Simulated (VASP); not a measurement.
# ScF₃: screened Coulomb integrals of an active space by constrained RPA

ScF₃, molecule in box, 4 atoms in the cell.

| Functional | Screened Coulomb integral, mean over all pairs of target states (eV) | Bare Coulomb integral, mean over all pairs (eV) | Screened exchange between different states, mean (eV) | Bare exchange between different states, mean (eV) |
|---|---|---|---|---|
| LDA | 7.53 | 9.31 | 0.01 | 0.01 |
| PBE | 7.44 | 9.19 | 0.01 | 0.01 |
| r2SCAN | 7.78 | 9.49 | 0.01 | 0.01 |
| PBE0 | 7.55 | 8.87 | 0.01 | 0.01 |
| HSE06 | 7.50 | 8.91 | 0.01 | 0.01 |

Limits: the cutoff lies under the usual one of these potentials, so the numbers hold a basis-set error; rows 1, 2: another level lies only 0.09 eV from the targets, so small changes of the settings can swap it in; the molecule sits in a small periodic box, whose images bear on all the integrals, and no larger one was tried; row 3: another level lies only 0.07 eV from the targets, so small changes of the settings can swap it in; rows 4, 5: another level lies only 0.08 eV from the targets, so small changes of the settings can swap it in.

## Input of the first row

INCAR.step1:
```
ENCUT = 420
PREC = Accurate
ISMEAR = -1
SIGMA = 0.02
LASPH = T
EDIFF = 1E-7
GGA = CA
ALGO = Normal
NELM = 150
LWAVE = T
LCHARG = F
```

INCAR.step2, as INCAR.step1 but for:
```
- ALGO = Normal
- NELM = 150
+ ALGO = Exact
+ NELM = 1
+ NBANDS = 136
+ LOPTICS = T
```

INCAR.step3:
```
ENCUT = 420
PREC = Accurate
ISMEAR = -1
SIGMA = 0.02
LASPH = T
GGA = CA
ALGO = CRPA
NBANDS = 136
ENCUTGW = 90
PRECFOCK = Fast
LOCALIZED_BASIS = BLOCH
LWAVE = F
LCHARG = F
NCRPA_BANDS = 16 17
NTARGET_STATES = 16 17
```

KPOINTS:
```
k-points
0
Gamma
  1 1 1
```

POSCAR:
```
ScF3
1.0
    6.5200000000      0.0000000000      0.0000000000
    0.0000000000      8.1200000000      0.0000000000
    0.0000000000      0.0000000000      7.6000000000
F Sc
3 1
Direct
    0.6162346600      0.5632081200      0.6708223700
    0.4579064500      0.3079741400      0.3835460600
    0.3837653400      0.6920258600      0.3291776300
    0.4859892600      0.5211022100      0.4611776300
```

Commands (each step's output is kept before the next begins):
```
cat potpaw_LDA.64/F_GW/POTCAR potpaw_LDA.64/Sc_sv_GW/POTCAR > POTCAR
cp INCAR.step1 INCAR
mpirun -np 4 vasp_std > vasp.out
cp INCAR.step2 INCAR
mpirun -np 4 vasp_std > vasp.out
cp INCAR.step3 INCAR
mpirun -np 4 vasp_std > vasp.out
```

Changes of the last row against the first:
```
(all steps)
- GGA = CA
+ GGA = PE
+ LHFCALC = True
+ HFSCREEN = 0.2
- cat potpaw_LDA.64/F_GW/POTCAR potpaw_LDA.64/Sc_sv_GW/POTCAR > POTCAR
+ cat potpaw_PBE.64/F_GW/POTCAR potpaw_PBE.64/Sc_sv_GW/POTCAR > POTCAR
```

VASP 6.6.1 took 852 s on 4 cores (Intel Xeon Platinum 8488C (Sapphire Rapids)), a shared host.
